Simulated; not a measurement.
Relaxed sheet of HfIBr (a trial structure of the 1T type), cell area A = 10.847 Å²:

```yaml
crystal:
  lattice:
    - [3.53909, 0.00000, 0.00000]
    - [-1.76955, 3.06494, 0.00000]
    - [0.00000, 0.00000, 32.00000]
  periodic: [true, true, false]
  atoms:
    - { symbol: Hf, position: [0.00000, 0.00000, 0.50196] }
    - { symbol: Br, position: [0.33333, 0.66667, 0.56078] }
    - { symbol: I, position: [0.66667, 0.33333, 0.43726] }
```

Theory: DFT PBE+D3(BJ), scalar-relativistic, plane waves, PAW. Settings: cutoff 420 eV, Γ-centred mesh 15×15×1 on the computed 3-atom cell, Gaussian smearing of 0.10 eV; no spin polarisation. The sheet is isolated along c (Coulomb cut-off).

Under biaxial strain, atoms relaxed, stress positive in compression; ΔE is the free energy at this smearing, of which the stress is the derivative:

```csv
strain (%),σxx (N/m),σyy (N/m),ΔE (meV/cell),thickness (Å)
-2,2.186,2.186,28.02,4.010
+2,-1.668,-1.668,23.90,3.891
```

Question: Which in-plane elastic constants follow from the stresses?

Answer: With εxx = εyy = ε the tension along x is (C11 + C12)ε. The central difference gives C11 + C12 = (2.186 − (-1.668))/0.04 = 96.3 N/m and C22 + C12 = 96.3 N/m. The layer modulus for a change of area, (C11 + C22 + 2C12)/4, is 48.2 N/m.

Question: Do the energies agree?

Answer: The second difference [ΔE(−ε) + ΔE(+ε)]/(A·ε²) = (28.02 + 23.90) meV/(10.847 Å² × 0.0004) × 16.02 N/m per eV/Å² = 191.7 N/m should equal C11 + C22 + 2C12 = 192.7 N/m; they differ by 0.5 %, so the two routes agree. The stress in compression and in tension differ in size because of the third-order constants.

Question: The unstrained thickness between the outer atoms is 3.953 Å. How does it respond?

Answer: d ln t/dε = (3.891 − 4.010)/(3.953 × 0.04) = -0.75: the sheet thins as it is stretched, as its bonds turn towards the plane.

Wall-clock times with 3 atoms in the input, where recorded: PBE+D3(BJ) relaxation (5 runs), 87 s to 2.2 min each; PBE+D3(BJ) cell relaxation, 1.9 min. They ran on one thread (processor not recorded). The times give a sense of scale, and aren't a controlled comparison. The program was a development build.
